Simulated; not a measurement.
## NbRh, all-electron reference calculation

This is NbRh placed on the sites of the zinc-blende structure (a generated, not necessarily known, phase), then sheared and rattled, one atom being moved towards a neighbour.

Level of theory: PBE (LAPW, all electrons, scalar-relativistic, Dirac core shells, point nucleus). Brillouin zone: 2×2×2 (half-step shift), Fermi–Dirac smearing of 0.15 eV; a denser mesh would shift the values. For a metal, stress, forces and moments on so few k-points can be far from the converged ones. On this fcc-type cell the shift lowers the mesh's symmetry. No spin polarisation. Atoms are numbered as listed.

Extended XYZ with forces in eV/Å (pressure in GPa):

```xyz
2
Lattice="-2.8210 0.0081 2.7628 0.0854 2.8577 2.8563 -2.8250 2.7681 0.0042" Properties=species:S:1:pos:R:3:forces:R:3 pbc="T T T" pressure=6.19
Rh   -0.4250    0.7831    0.6728    0.8912   -1.7175   -1.5973
Nb   -1.6961    2.1048    2.0329   -0.8912    1.7175    1.5973
```

Stress xx yy zz yz xz xy in GPa, positive in compression: 5.45 5.93 7.19 7.26 -6.97 -4.59.

**All-electron DFT: NbRh**

This is model NbRh built from the zinc-blende structure and then distorted.

Method as above, mesh 2×2×2 with shift 0.5, 0.5, 0.5. The run is spin-unpolarised.

```
Rh Nb
1.0
    -2.76965   -0.04449    2.78430
    -0.00253    2.54997    2.73728
    -2.81538    2.64272   -0.09023
Rh Nb
1 1
Direct
  0.14875 0.59627 0.71867
  0.39283 0.83386 0.97437
```

```tsv
atom	Fx (eV/Å)	Fy (eV/Å)	Fz (eV/Å)
Rh1	1.981	-0.953	-0.910
Nb2	-1.981	0.953	0.910
```

Stress tensor (GPa, compression positive):
```
23.32 -7.20 -5.65
-7.20 18.85  5.92
-5.65  5.92 21.07
```

```yaml
Pressure: 21.08 GPa
Largest_force: 2.379 eV/Å
```
